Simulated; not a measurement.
Theory: DFT PBE, scalar-relativistic, plane waves, PAW. Settings: cutoff 420 eV, Γ-centred meshes spaced at most about 0.3 Å⁻¹, and about 0.25 Å⁻¹ or finer for metals (2π included), Gaussian smearing. Spin is collinear.

All energies are static (0 K, no zero-point motion).

Compare these two cells of Ni2Pt3, each relaxed at this level.

A. (parallel moments up to 0.8 μB)

```cif
data_structure
_symmetry_space_group_name_H-M 'P-6m2'
_symmetry_Int_Tables_number 187
_cell_length_a 2.7188
_cell_length_b 2.7188
_cell_length_c 22.0395
_cell_angle_alpha 90.000
_cell_angle_beta 90.000
_cell_angle_gamma 120.000
_cell_volume 141.08
loop_
_atom_site_label
_atom_site_type_symbol
_atom_site_symmetry_multiplicity
_atom_site_Wyckoff_symbol
_atom_site_fract_x
_atom_site_fract_y
_atom_site_fract_z
_atom_site_occupancy
Ni1 Ni 1 a 0.00000 0.00000 0.00000 1
Ni2 Ni 2 g 0.00000 0.00000 0.41442 1
Ni3 Ni 1 d 0.33333 0.66667 0.50000 1
Pt1 Pt 2 g 0.00000 0.00000 0.20727 1
Pt2 Pt 2 h 0.33333 0.66667 0.09614 1
Pt3 Pt 2 h 0.33333 0.66667 0.31839 1
```

B. (parallel moments up to 0.9 μB)

```cif
data_structure
_symmetry_space_group_name_H-M 'P-6m2'
_symmetry_Int_Tables_number 187
_cell_length_a 2.7354
_cell_length_b 2.7354
_cell_length_c 21.7632
_cell_angle_alpha 90.000
_cell_angle_beta 90.000
_cell_angle_gamma 120.000
_cell_volume 141.03
loop_
_atom_site_label
_atom_site_type_symbol
_atom_site_symmetry_multiplicity
_atom_site_Wyckoff_symbol
_atom_site_fract_x
_atom_site_fract_y
_atom_site_fract_z
_atom_site_occupancy
Ni1 Ni 1 a 0.00000 0.00000 0.00000 1
Ni2 Ni 2 h 0.33333 0.66667 0.30594 1
Ni3 Ni 1 d 0.33333 0.66667 0.50000 1
Pt1 Pt 2 g 0.00000 0.00000 0.20938 1
Pt2 Pt 2 g 0.00000 0.00000 0.40302 1
Pt3 Pt 2 h 0.33333 0.66667 0.09676 1
```

Question: Which arrangement of the elements on these sites is preferred, and by what margin?

Answer: B is lower, by 53 meV/atom. The two share one framework of sites and differ in which element sits where. A has Ni and Pt ordered on hcp sites, space group P-6m2 (No. 187), 14.1 Å³/atom and no gap on its mesh; B has Ni and Pt ordered on hcp sites, space group P-6m2 (No. 187), 14.1 Å³/atom and no gap. Counting all near atoms (those within 1.25 times the shortest distance at each site; a plus sign parts nearer from farther groups; a slash parts the counts of unlike sites), A has Ni 12/6+6, Pt 12 and B has Ni 12, Pt 12. In A, Ni on a site of symmetry -6m2 is surrounded by 6 Pt at 2.64 Å and 6 Ni at 2.72 Å; Ni on a site of symmetry 3m is surrounded by 3 Ni at 2.45 Å, 3 Pt at 2.63 Å and 6 Ni at 2.72 Å; around Pt on its first site lie 6 Pt at 2.72 Å and 6 Pt at 2.91 Å; 3 more sites not described. In B, Ni on a site of symmetry -6m2 is surrounded by 6 Pt at 2.63 Å and 6 Ni at 2.74 Å; Ni on a site of symmetry 3m is surrounded by 6 Pt at 2.63–2.64 Å and 6 Ni at 2.74 Å; around Pt on its first site lie 3 Ni at 2.63 Å, 6 Pt at 2.74 Å and 3 Pt at 2.92 Å; 3 more sites not described. Both come from invented guesses. Shaken at random and relaxed again, B came back.

These runs have no spin–orbit coupling, which can matter for Pt. The magnetic state reached may not be the lowest.
